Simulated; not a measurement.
# CuPt3: from the start to rest

Wanted: the geometry at rest of CuPt3 (a borrowed structure type, volume estimated), relaxing cell and atoms, and its electronic structure there.

All numbers below are computed with an electronic-structure code (DFT, PBE, no spin polarisation, plane waves, PAW).

## Step 1: The cell

It takes space group Pm-3m (No. 221, cubic). The conventional cell has a = 3.811 Å, b = 3.811 Å, c = 3.811 Å, α = 90.00°, β = 90.00°, γ = 90.00°. Pt (site symmetry 4/mmm) is surrounded by 8 Pt at 2.69 Å and 4 Cu at 2.69 Å. Cu (site symmetry m-3m) is surrounded by 12 Pt at 2.69 Å.

Coordinates:

```xyz
4
Lattice="3.8106 0.0000 0.0000 0.0000 3.8106 0.0000 0.0000 0.0000 3.8106" Properties=species:S:1:pos:R:3 pbc="T T T"
Pt    0.0000    1.9053    1.9053
Pt    1.9053    0.0000    1.9053
Pt    1.9053    1.9053    0.0000
Cu    0.0000    0.0000    0.0000
```

The first density is read from a saved solution for the starting cell.

## Step 2: Relaxing

input.yaml reads:

```yaml
crystal:
  lattice:
    - [3.810566, 0.0, 0.0]
    - [0.0, 3.810566, 0.0]
    - [0.0, 0.0, 3.810566]
  atoms:
    - { symbol: Pt, position: [0.0, 0.5, 0.5] }
    - { symbol: Pt, position: [0.5, 0.0, 0.5] }
    - { symbol: Pt, position: [0.5, 0.5, 0.0] }
    - { symbol: Cu, position: [0.0, 0.0, 0.0] }
  symmetry: { tolerance: 0.0003 }
kpoints:
  mp_grid: { grid: [9, 9, 9], shift: [0, 0, 0] }
magnetization:
  spin_polarized: false
scf:
  occupations: { method: fermi_dirac, width: 0.1046 }
  lower_state_search: "off"
hamiltonian:
  pseudopotentials: { kind: paw }
  xc: pbe
basis:
  ecutwfc: 420
  fft_grid_basis: typed
relax:
  max_steps: 40
  cell: { p_target: 0.0 }
output:
  forces: true
  stress: true
  eigenvalues: true
  bader: true
  populations: true
  elf: true
  write_potential: true
  volumetric_format: npy
  dos:
    e_range: [-12, 8]
    de: 0.05
    projected: { site_lists: { Cu: [Cu], Pt: [Pt] } }
  write_density: true
checkpoint:
  read: saved_state
```

Command:

```sh
$ dft run input.yaml --threads 2 --pin off --max-ram 2560MiB --backend cpu --events-out ev --progress --plain --runs-dir out
```

Log, cut to the lines that bear on the results:

```text
Warning: checkpoint.read: basis.xc_grid differs: saved 1, current 2 (points along each axis for each point of the dense box; where the key is left out runs that use forces, runs that use the stress, dielectric runs by a finite field, finite-displacement phonons, runs of [...]
Warning: RAYON_NUM_THREADS=2 ignored (pool sized by the plan → 2); use --threads N
[...]
Pseudopotentials: kind: paw
Pseudopotential: Pt, paw, valence charge 18, recommended cutoff 420 eV (normal), Pt.paw
Pseudopotential: Cu, paw, valence charge 19, recommended cutoff 420 eV (normal), Cu.paw
Functional definition: PBE
[...]
Crystal: 4 atoms, lattice volume = 55.331 Å³
Basis set: ecut = 420 eV, 1045 PW (Γ), exchange–correlation on 54×54×54 points (8 copies of the dense FFT grid, shifted against one another)
Bands: 44, of which v1, the nominal top of the filled ones, is band 37 counted from 1 (36 counted from 0)
Symmetry: 48 space group operations
Space group: Pm-3m (ITA 221), of the structure as read, at distance tolerance 1.1e-3 Å
k-points: 35 of 729
[...]
SCF iter   1: F=—  HF=-44194.529701 eV  |F-HF|=—  |Δ(HF+E_count)|=         —  Δρ=2.05e-3  dr2=1.33e-3  ethr=2.01e-6  ⟨swp⟩=3.1  Hψ=8349  notcnv=0
[...]
relax step   1: F+E_penalty+E_count = -44194.52986587 eV  Δ(F+E_penalty+E_count) = +0.000e0 eV  max|allowed force component| = 3.694e-29 eV/Å  Δτ_max = 0.0000 Å  P = +18.017 GPa  Ω = 55.331 Å³  (6 SCF iters, dr2 threshold 1.00e-7 eV, accepted)
[...]
relax step   3: F+E_penalty+E_count = -44194.72758618 eV  Δ(F+E_penalty+E_count) = -1.279e-1 eV  max|allowed force component| = 4.220e-29 eV/Å  Δτ_max = 0.0000 Å  P = -1.809 GPa  Ω = 59.706 Å³  energy of the carried Pulay correction = -2.608e-3 eV  (7 SCF iters, dr2 threshold 4.00e-7 eV, accepted)
[...]
relax step   4: F+E_penalty+E_count = -44194.73067852 eV  Δ(F+E_penalty+E_count) = -3.092e-3 eV  max|allowed force component| = 9.861e-30 eV/Å  Δτ_max = 0.0000 Å  P = +0.249 GPa  Ω = 59.145 Å³  energy of the carried Pulay correction = -2.284e-3 eV  (6 SCF iters, dr2 threshold 4.00e-7 eV, accepted)
```

## Step 3: The output, continued: semilocal partner

The log, continued, cut to the lines that bear on the results:

```text
Crystal: 4 atoms, lattice volume = 59.210 Å³
[...]
SCF iter   1: F=—  HF=-44194.730686 eV  |F-HF|=—  |Δ(HF+E_count)|=         —  Δρ=1.17e-4  dr2=7.34e-6  ethr=8.36e-9  ⟨swp⟩=3.0  Hψ=6373  notcnv=0
[...]
relax step   5: F+E_penalty+E_count = -44194.73069207 eV  Δ(F+E_penalty+E_count) = -1.355e-5 eV  max|allowed force component| = 4.383e-29 eV/Å  Δτ_max = 0.0000 Å  P = +0.004 GPa  Ω = 59.210 Å³  energy of the carried Pulay correction = -2.322e-3 eV  (6 SCF iters, dr2 threshold 1.55e-7 eV, accepted)
[...]
relax step   6: F+E_penalty+E_count = -44194.73254710 eV  Δ(F+E_penalty+E_count) = -1.855e-3 eV  max|allowed force component| = 6.598e-29 eV/Å  Δτ_max = 0.0000 Å  P = -0.029 GPa  Ω = 59.210 Å³  stress off target by 2.92e-2 GPa  SCF on the basis re-selected at this cell (its energy is not [...]
SCF converged after 6 iterations
Free energy (F): -44194.732547 eV
[...]
    - [-7.703719777548943e-34, 3.897610985152983, -1.2839532962581572e-34]
    - [-3.891983429282539e-34, -1.2839532962581572e-34, 3.897610985152983]
  atoms:
    - { symbol: Pt, position: [-4.211819504813795e-36, 0.49999999999999994, 0.49999999999999994] }
    - { symbol: Pt, position: [0.49999999999999994, -3.0009213971910963e-35, 0.49999999999999994] }
    - { symbol: Pt, position: [0.49999999999999994, 0.49999999999999994, 5.791251819136647e-36] }
    - { symbol: Cu, position: [-7.160093158209183e-35, -8.950116447758998e-36, -6.84420669534292e-36] }
--- Löwdin populations: 4 sites ---
  site symbol       q [e]
     0     Pt     17.9550
     1     Pt     17.9550
     2     Pt     17.9550
     3     Cu     18.5647
  spilling = 0.007814 (of n_electrons = 73.000000)
--- Bader charges: 4 sites ---
  site symbol  charge [e]  shift [e]
     0     Pt     -0.1570     0.0012
     1     Pt     -0.1570     0.0012
     2     Pt     -0.1570     0.0012
     3     Cu      0.4709     0.0035
  estimated error of the sums over rays = 2.7e-4 e
```

It took 26 s on 2 threads of Arm Neoverse V1, shared host; peak memory 0.4 GiB.

The steps of the relaxation:

```csv
step,energy from step 1 (eV/cell),largest force component (eV/Å),pressure (GPa),volume (Å³)
1,0.0000,0.0000,18.02,55.33
2,-0.0698,0.0000,-11.02,62.74
3,-0.1977,0.0000,-1.81,59.71
4,-0.2008,0.0000,0.25,59.14
5,-0.2008,0.0000,0.00,59.21
6,-0.2027,0.0000,-0.03,59.21
```

Step 1 is the start. Step 6 repeats the geometry before on a plane-wave basis chosen anew for that cell, so the energy can jump there without any move; the table keeps such jumps.

| input's cell | before | after | change |
| --- | --- | --- | --- |
| a (Å) | 3.811 | 3.898 | +2.3 % |
| b (Å) | 3.811 | 3.898 | +2.3 % |
| c (Å) | 3.811 | 3.898 | +2.3 % |
| volume (Å³/atom) | 13.83 | 14.80 | +7.0 % |

## Step 4: States by energy

Counts of states in windows (eV from the Fermi level; tetrahedra), total and projected:

```csv
from,to,total,Cu d,Pt s,Pt d
-8.0,-7.0,0.69,0.00,0.49,0.09
-7.0,-6.0,1.82,0.05,0.59,0.99
-6.0,-5.0,5.53,0.34,0.61,4.28
-5.0,-4.0,4.41,0.36,0.16,3.79
-4.0,-3.0,6.36,0.95,0.26,4.96
-3.0,-2.0,8.56,3.97,0.20,4.14
-2.0,-1.0,6.79,2.55,0.14,3.96
-1.0,0.0,6.34,1.48,0.19,4.54
0.0,1.0,2.71,0.18,0.26,1.92
1.0,2.0,0.58,0.03,0.11,0.18
2.0,3.0,1.14,0.01,0.37,0.37
3.0,4.0,1.17,0.01,0.35,0.22
4.0,5.0,0.89,0.01,0.26,0.10
```

## Step 5: How the electrons are shared

Gathered by element (positive charge: electrons given up): Löwdin charges also hold the electrons that the projection spills.

```csv
element,atoms,Bader charge (e),Bader volume (Å³),Löwdin charge (e)
Pt,3,-0.16,16.3,+0.05
Cu,1,+0.47,10.2,+0.44
```

The Löwdin projection spills 0.8 % of the electrons and depends on the orbitals chosen; where it disagrees with Bader's partition, neither is an observable.

## Step 6: Maps of the fields

Maps in the plane spanned by b and c at height 0.000 along a (axes of the input's cell), one cell: b runs left to right (12 points from zero), c bottom to top (12 points), 90° apart. These are the smooth PAW fields, not the true ones near the nuclei.

Valence density. Ten steps from '0' (0.13 e/Å³) to '9' (70.30 e/Å³), finer at the low end (step k begins (100^(k/10) - 1)/99 of the way up):
```
762000000026
320000000002
000001110000
000023432000
000135553100
000145654100
000135553100
000023432000
000001110000
320000000002
762000000026
973000000037
```

ELF. Ten even steps from '0' (0.14) to '9' (0.93):
```
630000000003
100011111000
000122222100
001235553210
001256665210
001256665210
001256665210
001235553210
000122222100
100011111000
630000000003
961000000016
```

Atoms within 0.2 Å of the plane, in fractions of b and c: Pt at (0.50, 0.50), Cu at (1.00, 1.00).

Scans along the contacts give these minima of the density:

```csv
contact,length (Å),minimum at (fraction),density (e/Å³),ELF
Pt1–Cu4,2.756,0.55,0.264,0.20
```

## Step 7: Outcome

```
                                                 quantity                                                                      value
                                                    moves                                                                          4
                                            energy gained                                                              50.2 meV/atom
                                             largest move                                                                     0.00 Å
                     space group (0.01 Å), before / after                                                              Pm-3m / Pm-3m
                                                     cell  a = 3.898 Å, b = 3.898 Å, c = 3.898 Å, α = 90.00°, β = 90.00°, γ = 90.00°
                                                   volume                                                     14.80 Å³/atom (+7.0 %)
                                      pressure at the end                                                                  -0.03 GPa
           formation energy (elements from separate runs)                                                              -0.11 eV/atom
                                                character                                                                      metal
density of states, mean within 0.25 eV of the Fermi level                                                        3.5 per eV per cell
                                            Bader charges                                                       Pt -0.16, Cu +0.47 e
```

The volume grew by 7.0 %, and the atoms end where they began within the cell; the energy fell by 50.2 meV per atom. The run held to 48 symmetry operations, so a lower structure without them is not ruled out. It is a metal; within 0.25 eV of the Fermi level the density of states averages 3.5 per eV per cell, mostly Pt d (79 %). Cu loses most charge (+0.47 e on average) and Pt gains most (-0.16 e). Against the elements' reference phases (Pt fcc, Cu fcc; separate runs with the same functional) the formation energy is -0.11 eV per atom, a bound cell by that test.
